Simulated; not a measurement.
Input

```yaml
crystal:
  lattice:
    - [0.0, 2.4534603088, 2.4534603088]
    - [2.4534603088, 0.0, 2.4534603088]
    - [2.4534603088, 2.4534603088, 0.0]
  atoms:
    - { symbol: Ni, position: [0.125, 0.125, 0.125], spin: 0.8 }
    - { symbol: Ni, position: [0.875, 0.875, 0.875], spin: -0.8 }
hamiltonian:
  xc: rpbe
  pseudopotentials:
    kind: paw
    paw:
      Ni: "pseudopotentials/Ni.paw"
basis:
  ecutwfc: 420
  fft_grid_basis: typed
kpoints:
  mp_grid: { grid: [11, 11, 11], shift: [0, 0, 0] }
magnetization:
  spin_polarized: true
scf:
  occupations: { method: fermi_dirac, width: 0.05 }
relax:
  max_steps: 60
  f_tol: 0.01
  cell: {}
output:
  write_density: true
  write_potential: true
  elf: true
  volumetric_format: npy
```

and its output:

```
Engine: dft, aarch64-unknown-linux-gnu
Pseudopotentials: kind: paw
Pseudopotential: Ni, paw, valence charge 18, recommended cutoff 420 eV (normal) 
Functional definition: RPBE
  parameter kappa = 0.804
  parameter beta = 0.06672455060314922
  exchange = rpbe_x(kappa = kappa, mu = beta*pi^2/3)
  correlation = pbe_c(beta = beta)
Crystal: 2 atoms, lattice volume = 29.537 Å³
Basis set: ecut = 420 eV, 561 PW (Γ), exchange–correlation on 48×48×48 points (8 copies of the dense FFT grid, shifted against one another)
Bands: 23, of which v1, the nominal top of the filled ones, is band 18 counted from 1 (17 counted from 0)
Symmetry: 24 space group operations
Space group: F-43m (ITA 216), of the structure as read, at distance tolerance 3.1e-5 Å
Magnetic group: BNS 227.130 (UNI 1632), of the structure as read, at distance tolerance 3.1e-5 Å
k-points: 56 of 1331 (time reversal used)
Non-local potential: Ni, projectors of the file, l = 0: 3, l = 1: 2, l = 2: 3, l = 3: 1
PAW form: soft (Blöchl's): semilocal exchange-correlation on the pseudo side does not see the compensation charge
PAW frozen core: Ni, regenerated for the run's functional, and the local potential with it (the file was generated under x = pbe(κ = 0.804, μ = 0.2195149727645171), c = pbe(β = 0.06672455060314922))
PAW one-centre angular grid: Ni, 590 points (default); XC on 64 Gauss nodes
Initial density: superposition of atomic densities (chi_scale 0.1, normalization cell)
Starting moments: Σ|m| = 1.6 μB on 2 of 2 sites
Starting magnetic order: antiferromagnet; an inversion exchanges its spin sublattices: spin-degenerate at every k-point
Initial wavefunctions: pseudopotential atomic-orbital guess
Functional: x = rpbe, c = pbe(β = 0.06672455060314922)
iter 1 solved again at ethr=4.45e-4 eV; its pass at ethr=3.10e-3 eV (dr2=1.60e-1 eV) is discarded
SCF iter   1: F=—  HF=-11683.748667 eV  |F-HF|=—  |Δ(HF+E_count)|=         —  Δρ=3.44e-2 (↑3.44e-2 ↓3.44e-2)  dr2=1.63e-1  dr2_m=2.52e-1  M=-0.000 μB ∫|m|=1.053 μB  β_m=0.30  ethr=4.45e-4  ⟨swp⟩=1.0  Hψ=13509  notcnv=0
Mixer restart at iter 1: flushing history
spin=Collinear: Kerker preconditioning applied to the charge; magnetization (m = ρ↑ − ρ↓) channel mixes plain (no charge-response kernel on spin).
SCF iter   2: F=—  HF=-11684.874799 eV  |F-HF|=—  |Δ(HF+E_count)|=         —  Δρ=7.49e-2 (↑7.49e-2 ↓7.49e-2)  dr2=3.01e-1  dr2_m=1.43e0  M=-0.000 μB ∫|m|=0.254 μB  β_m=0.30  ethr=4.45e-4  ⟨swp⟩=2.0  Hψ=3030  notcnv=0
...
relax step   7: F+E_penalty+E_count = -11687.20819573 eV  Δ(F+E_penalty+E_count) = -2.069e-5 eV  max|allowed force component| = 1.712e-16 eV/Å  Δτ_max = 0.0000 Å  P = +0.013 GPa  Ω = 34.426 Å³  stress off target by 1.29e-2 GPa  SCF on the basis re-selected at this cell (its energy is not comparable with the rows above)  (9 SCF iters)
basis re-selected at this cell: Δ(F+E_penalty+E_count) = -2.069e-5 eV, ΔP = -0.002 GPa vs the last step (what re-selecting the basis moved, of the pressure what is left beyond the Pulay correction that the steps carried, after the strain that the cell walked since its last selection, with what the two solves' SCF thresholds leave and, on support functions, any second-order correction that the steps lacked; it is no measure of the basis error at this ecutwfc). This SCF's stress stands 1.29e-2 GPa from its target on what of the cell is left free (relax.cell.stress_tol is 5.00e-2 GPa) and its largest allowed force component is 1.71e-16 eV/Å (relax.f_tol is 1.00e-2 eV/Å): within both
SCF converged after 9 iterations
Magnetization: -1.6302 μB (17.1849 up, 18.8151 down)
Absolute magnetization: 1.8439 μB (∫|ρ↑−ρ↓|, with the PAW one-centre terms)
Spin contamination: 0.0258 ħ² per cell (⟨S²⟩ above its minimum at these occupations)
Per-site moments (μB) at R_I (Å): [(-0.8574880711265359, 0.9223739681196307), (-0.8574882980180158, 0.9223739681196307)]
Free energy (F): -11687.208196 eV
Harris-Foulkes:  -11687.208196 eV  (|F-HF|=3.64e-12)
Internal energy: -11687.177270 eV  (E = F + TS)
E sigma→0 (E₀):  -11687.192733 eV
Entropy (-TS):   -0.030926 eV (-15.463 meV/atom)
Fermi energy:    10.049233 eV
--- Per-component energies (eV) ---
  E_band       = -858.590401
  E_kinetic    = 561.342272
  E_local      = -9012.231644  (includes V_loc(G=0)·N_el)
  E_nonlocal   = 1278.386498
  E_hartree    = 3794.025499
  E_xc         = -165.567188
  E_vxc        = -212.743669  (∫ρ·V_xc dr)
  E_paw        = -3276.227642  (= ΣΔE_a)
  E_vpaw       = -1061.395621  (= ΣTr[D̂ρ^β])
  E_aug_tail   = 0.001061  (compensation charges beyond the density's cutoff)
  E_ewald      = -4866.817435
  E_core_change = -0.088691  (= ΣΔE_core)
  E_smearing   = -0.030926  (= −TS)
  E_closure    = 0.000000  (closes the sum)
  Σ components = -11687.208196   (vs F -11687.208196, Δ=0.00e0)
--- Forces (eV/Å), atoms counted from 1 ---
  atom   1  Ni     0.00000000     0.00000000     0.00000000
  atom   2  Ni    -0.00000000    -0.00000000    -0.00000000
  max |Σ_I F_I| component: 1.39e-17 eV/Å
--- Stress (GPa, compression-positive) ---
        0.012939       0.000000       0.000000
        0.000000       0.012939       0.000000
        0.000000       0.000000       0.012939
  P = ⅓ Tr σ = 0.0129 GPa (0.129 kbar)
--- Band table (eV; the first three rows and the last of 112) ---
  k-point 0 ↑: bands = ["-92.8269", "-92.7399", "-53.2175", "-53.2175", "-53.2175", "-53.0296", "-53.0296", "-53.0296", "3.6040", "7.7151", "7.7151", "7.7595", "7.7595", "7.7595", "9.2164", "9.2164", "9.2164", "10.1531", "10.1531", "21.4246", "21.4246", "21.4246", "22.0474"]
  k-point 1 ↑: bands = ["-92.8256", "-92.7412", "-53.2191", "-53.2191", "-53.2168", "-53.0306", "-53.0281", "-53.0281", "3.7474", "7.6246", "7.6246", "7.7646", "7.8795", "7.8795", "9.1632", "9.2084", "9.2084", "10.1548", "10.1548", "19.2222", "20.6562", "20.6562", "22.7613"]
  k-point 2 ↑: bands = ["-92.8218", "-92.7450", "-53.2231", "-53.2231", "-53.2147", "-53.0332", "-53.0242", "-53.0242", "4.1690", "7.5676", "7.5676", "7.7857", "8.0028", "8.0028", "9.0140", "9.2073", "9.2073", "10.1540", "10.1540", "16.7065", "19.7983", "19.7983", "22.5609"]
  k-point 55 ↓: bands = ["-93.8539", "-93.8461", "-54.2932", "-54.2894", "-54.1799", "-54.1559", "-54.0455", "-54.0420", "6.5021", "6.5630", "7.1483", "7.1496", "7.5419", "7.7746", "7.9146", "8.0624", "9.3035", "9.3403", "10.9575", "11.5107", "12.1967", "13.4852", "22.1222"]
--- Relaxed structure (5 steps of the walk, 5 accepted, 2 SCFs on fresh bases) ---
  F+E_penalty+E_count = -11687.20819573 eV   max|allowed force component| = 1.712e-16 eV/Å   (the final SCF, on the basis selected at the relaxed cell)
  cell:  # Å, volume = 34.4261 Å³
    - [-6.273169814258277e-33, 2.581977497150895, 2.5819774971508944]
    - [2.581977497150895, 6.872633409833372e-33, 2.5819774971508944]
    - [2.581977497150895, 2.581977497150895, 4.789902471375745e-33]
  atoms:
    - { symbol: Ni, position: [0.125, 0.125, 0.125] }
    - { symbol: Ni, position: [0.875, 0.875, 0.875] }
```

Cost: the RPBE relaxation behind this (2 atoms in its input) took 41 s (wall time) on 2 threads (processor not recorded). The program was a development build.
